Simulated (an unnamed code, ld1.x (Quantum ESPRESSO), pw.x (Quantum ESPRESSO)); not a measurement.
**From atom to crystal: TM potential for cadmium (Cd)**

cadmium (Cd), norm-conserving Troullier–Martins (Kleinman–Bylander form), made with ld1.x (Quantum ESPRESSO) 7.5 (LDA (PW92), scalar-relativistic). Core [Kr], reference 4d10 5s1 5p0 (charge +1). Waves: 5p (bound, empty): rc 2.10 bohr; 4d (bound): rc 1.55 bohr; 5s (bound): rc 1.75 bohr. Local part: the s channel. Core correction: none.

Crystal test: bcc Cd in pw.x 7.5, no spin, 13³ k-points, Fermi–Dirac smearing 0.01 Ry, cutoffs 145/580 Ry. The reference is all-electron LAPW (unnamed code) with the same functional, mesh and smearing; V0 and B0 come from Birch–Murnaghan fits to the pressures at five volumes. Errors are pseudo minus all-electron; Δ is the rms difference of the E(V) curves that follow from these fits, minima aligned, over ±6 % about the mean V0. Mesh and smearing are coarse, so the numbers serve the comparison and aren't converged zero-temperature values; the lattice is a test structure that the element need not adopt.

All-electron: a0 = 3.438 Å (V0 = 20.32 Å³/atom), B0 = 63.9 GPa.

Task: How far does the potential miss the all-electron equation of state?

Result: mean pressure error (GPa): +0.96; a0 (Å): 3.454; a0 error (%): +0.47; B0 error (%): -1.6; Δ (meV/atom): 4.0. This is a poor potential for the solid.

| V (Å³/atom) | P all-electron (GPa) | P pseudo (GPa) |
| --- | --- | --- |
| 19.153 | 4.47 | 5.67 |
| 19.657 | 2.33 | 3.39 |
| 20.161 | 0.52 | 1.47 |
| 20.665 | -1.02 | -0.18 |
| 21.169 | -2.33 | -1.57 |

Task: At the middle volume, how do free energy and pressure move when the wave cutoff is lowered (ecutrho kept at four times it)?

Result:

```csv
cutoff (Ry),shift of F (meV/atom),shift of P (GPa)
65,+476.9,-29.51
87,+24.2,-0.00
116,+9.8,-0.35
```

The run at the middle volume (84 k-points, 12 iterations) took about 67 s on one core of a shared host (Neoverse-V2, 32 threads, 247 GiB, load 16).
